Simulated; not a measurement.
MgO in the CsCl-type structure at its r2SCAN geometry, run at 3 levels of theory. (Calculated; spin-unpolarised; the phase may be known or hypothetical.)

The LDA input:
```yaml
crystal:
  lattice:
    - [2.6233490555, 0.0, 0.0]
    - [0.0, 2.6233490555, 0.0]
    - [0.0, 0.0, 2.6233490555]
  atoms:
    - { symbol: Mg, position: [0.0, 0.0, 0.0] }
    - { symbol: O, position: [0.5, 0.5, 0.5] }
kpoints:
  mp_grid: { grid: [10, 10, 10] }
  band_path:
    path:
      - [0.0, 0.0, 0.0]
      - [0.0, 0.5, 0.0]
      - [0.5, 0.5, 0.0]
      - [0.5, 0.5, 0.5]
      - [0.0, 0.5, 0.5]
    npoints: 1
hamiltonian:
  xc: lda
scf:
  occupations: { method: fixed }
  n_extra_bands: 4
output:
  forces: true
  stress: true
  eigenvalues: true
  write_density: true
  write_potential: true
  elf: true
  volumetric_format: npy
```

Main results, then, where recorded, the levels near the gap in eV from the Fermi energy (columns number the bands from 0), one row a point of the path (Γ, X, M, R, M):
```
Crystal: 2 atoms, lattice volume = 18.054 Å³
Symmetry: 48 space group operations
Space group: Pm-3m (ITA 221)
```
```
Basis set: ecut = 420 eV, 365 PW (Γ)
k-points: 56 of 1000
SCF converged after 6 iterations
Free energy (F): -2458.544877 eV
Fermi energy:    9.872930 eV
--- Stress (GPa, compression-positive) ---
       -4.411551       0.000000       0.000000
        0.000000      -4.411551       0.000000
        0.000000       0.000000      -4.411551
  P = ⅓ Tr σ = -4.4116 GPa (-44.116 kbar)
```
```tsv
band_4	band_5	band_6	band_7	band_8	band_9	band_10
-18.342	-1.029	-1.029	-1.029	2.575	10.261	10.261
-17.013	-6.643	-0.570	-0.570	6.996	9.371	14.324
-16.123	-4.792	-4.792	0.000	4.774	12.073	12.073
-15.228	-3.704	-3.704	-3.704	7.314	7.314	7.314
-16.123	-4.792	-4.792	0.000	4.774	12.073	12.073
```

The LDA gap is indirect, 2.57 eV (M to Γ), below the direct gap of 3.60 eV at Γ.

DDH-PBE0. Against the first input these blocks differ (the band path and keys that only write files left aside):
```yaml
crystal:
  host: atoms
kpoints:
  mp_grid: { grid: [6, 6, 6] }
hamiltonian:
  xc:
    exchange: pbe
    correlation: pbe
    exx: { coeff: inverse_dielectric }
```

```
ε∞ on k-mesh 4×4×4 of a primitive cell: xx 3.7139, yy 3.7139, zz 3.7139; 3/Tr ε∞, of that cell with its empty space = 0.2692590744065306
Basis set: ecut = 420 eV, 365 PW (Γ)
k-points: 20 of 216
hybrid outer 1: dexx = +6.697e-3 eV, tail = 6.70e-5 eV
hybrid outer 2: dexx = +4.386e-7 eV, tail = 3.90e-8 eV, Δε = 3.75e-3 eV
hybrid SCF converged: 2 outer / 10 inner (+2 warm-up)
Free energy (F): -2493.029851 eV
Fermi energy:    8.612999 eV
--- Stress (GPa, compression-positive) ---
       -1.118693       0.000000       0.000000
        0.000000      -1.118693       0.000000
        0.000000       0.000000      -1.118693
  P = ⅓ Tr σ = -1.1187 GPa (-11.187 kbar)
```
```tsv
band_4	band_5	band_6	band_7	band_8	band_9	band_10
-20.403	-1.096	-1.096	-1.096	5.122	13.167	13.167
-19.066	-7.059	-0.611	-0.611	9.834	12.681	17.507
-18.161	-5.143	-5.143	0.000	7.586	15.506	15.506
-17.253	-3.993	-3.993	-3.993	10.213	10.213	10.213
-18.161	-5.143	-5.143	0.000	7.586	15.506	15.506
```

The DDH-PBE0 gap is indirect, 5.12 eV (M to Γ), below the direct gap of 6.22 eV at Γ. The mean pressure is -1.1 GPa (compression positive), so DDH-PBE0 would shrink the cell's volume. (The program warns that its thresholds are loose for a hybrid's stress.)

Problem. Another run on the same cell gave
```
Basis set: ecut = 420 eV, 365 PW (Γ)
k-points: 20 of 216
hybrid outer 1: dexx = +5.400e-3 eV, tail = 5.03e-5 eV
hybrid outer 2: dexx = +3.139e-7 eV, tail = 3.78e-8 eV, Δε = 3.09e-3 eV
hybrid SCF converged: 2 outer / 9 inner (+2 warm-up)
Free energy (F): -2492.996938 eV
Fermi energy:    8.732124 eV
--- Stress (GPa, compression-positive) ---
       -0.616355       0.000000       0.000000
        0.000000      -0.616355       0.000000
        0.000000       0.000000      -0.616355
  P = ⅓ Tr σ = -0.6164 GPa (-6.164 kbar)
```
```tsv
band_4	band_5	band_6	band_7	band_8	band_9	band_10
-20.274	-1.090	-1.090	-1.090	4.938	12.973	12.973
-18.941	-7.026	-0.608	-0.608	9.638	12.456	17.297
-18.040	-5.115	-5.115	0.000	7.399	15.277	15.277
-17.135	-3.971	-3.971	-3.971	10.021	10.021	10.021
-18.040	-5.115	-5.115	0.000	7.399	15.277	15.277
```
Which level of theory and mesh gave it?

Solution. It is PBE0, judged by the exchange loop and the size of the gap (a near hybrid could fit too), on 6×6×6; the blocks that differ from the first input, but for the band path:
```yaml
kpoints:
  mp_grid: { grid: [6, 6, 6] }
hamiltonian:
  xc: pbe0
```
PBE0 gives an indirect gap of 4.94 eV, from M to Γ; the least direct gap is 6.03 eV at Γ. The mean pressure is -0.6 GPa (compression positive), so PBE0 would shrink the cell's volume. The stress of a hybrid is loosely converged here.

The hybrids run on coarser meshes, which limits their stresses and small splittings of levels.

Totals of different functionals can't be compared.

The meshes of the hybrids are coarse, so their gaps aren't converged to the digits shown.

Time and hardware: 7 timed runs behind this (inputs of 2 atoms) took 0.96 to 16 s of wall time each (median 6.2 s), on 4 threads of Arm Neoverse N1. Of these: LDA single point, 0.96 s; PBE band structure, 1.1 s; r2SCAN relaxation, 3.7 s; PBE relaxation, 6.2 s; PBE0 single point, 11 s. Launch command: `dft run input.yaml --threads 4 --pin off --max-ram 7372MiB --backend cpu --events-out ev --progress --plain --runs-dir out`. This isn't a like-for-like benchmark. The machines were shared with other jobs. The program was a development build.
